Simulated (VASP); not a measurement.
Here is a VASP 6.6.1 calculation.

Contents of POSCAR:

```
CsI
1.0
    0.0000000000      3.8932108931      3.8932108931
    3.8932108931      0.0000000000      3.8932108931
    3.8932108931      3.8932108931      0.0000000000
Cs I
1 1
Direct
    0.0000000000      0.0000000000      0.0000000000
    0.5000000000      0.5000000000      0.5000000000
```

File INCAR.step1:

```
PREC = Accurate
ENCUT = 520
EDIFF = 1E-5
ISMEAR = 0
SIGMA = 0.01
LREAL = False
LASPH = True
NELM = 100
ALGO = Normal
ISIF = 2
LWAVE = True
LCHARG = False
NBANDS = 15
GGA = PE
```

Contents of INCAR.step2:

```
PREC = Accurate
ENCUT = 520
EDIFF = 1E-6
ISMEAR = 0
SIGMA = 0.01
LREAL = False
LASPH = True
NELM = 100
ALGO = Normal
ISIF = 2
LWAVE = False
LCHARG = False
GGA = PE
LHFCALC = True
HFSCREEN = 0.2079
PRECFOCK = Normal
NBANDS = 15
ISTART = 1
```

Contents of KPOINTS:

```
regular mesh
0
Gamma
  4 4 4
```

Potentials or basis: VASP PAW PBE potentials, release 64 (Cs_sv, I).

Run with:

```console
$ cat potpaw_PBE.64/Cs_sv/POTCAR potpaw_PBE.64/I/POTCAR > POTCAR
$ cp INCAR.step1 INCAR
$ mpirun -np 1 vasp_std > vasp.out
$ cp INCAR.step2 INCAR
$ mpirun -np 1 vasp_std > vasp.out
```

Q: Predict the band gap on the k mesh.

A: 4.87 eV, direct.

Q: Predict the pressure.

A: 0.1 GPa.

Caveat: the PAW data sets were made with another functional, which shifts forces and pressure a little; spin-orbit coupling is left out, which moves the levels of the heavy elements.

The HSE06 single point behind this (2 atoms in its input) took 9.2 min of wall time on one MPI rank of Intel Xeon Platinum 8488C (Sapphire Rapids). The host was shared, so the time is rough.
